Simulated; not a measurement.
**Ga2Re2Si, a cell with a point defect**

```xyz
5
Lattice="3.2487 0.0011 0.0022 0.0011 3.2517 -0.0019 0.0056 -0.0048 8.2027" Properties=species:S:1:pos:R:3 pbc="T T T"
Re    2.2921    2.6435    5.6756
Re    0.9981    0.6863    2.5513
Ga    0.8577    0.8246    7.5155
Ga    2.8091    2.4960    0.7194
Si    0.9045    0.5691    4.8184
```

Single point with r2SCAN, no spin polarisation. Cutoff 500 eV, PAW datasets, 6×6×3 Γ-centred k mesh, fermi-dirac filling (width 0.0611 eV).

Electronic structure: It is a metal, with about 4.7 states/eV a cell as the mean within 0.25 eV of the Fermi level, mostly Re d (81 %).
Stress: The pressure is -1.8 GPa (compression positive), so with the atoms held at these fractions the cell would first shrink; the forces are large, so a full relaxation may end otherwise. The principal stresses -14.4, -5.7, 14.6 GPa differ, so its shape would change too.
Formation energy: 1.12 eV an atom against the elements' usual phases (free molecules for gases, crystals otherwise, with no correction for O₂ or N₂), so at this geometry it isn't bound against them. Relaxing would lower it.
Forces: The largest is on Re1: 9.96 eV/Å, components (5.38, -6.30, 5.54). It makes 168° with the line to a nearest neighbour, Si5 at 2.01 Å, pointing away from it.

Origin: a cell with a point defect, so it need not be a known compound. Caveats: the k mesh is coarse if the cell is a metal; atoms or cell far from equilibrium.

Cost: the run behind this (5 atoms in its input) took 1.8 min of wall time on 2 threads (processor not recorded). The program was a development build.
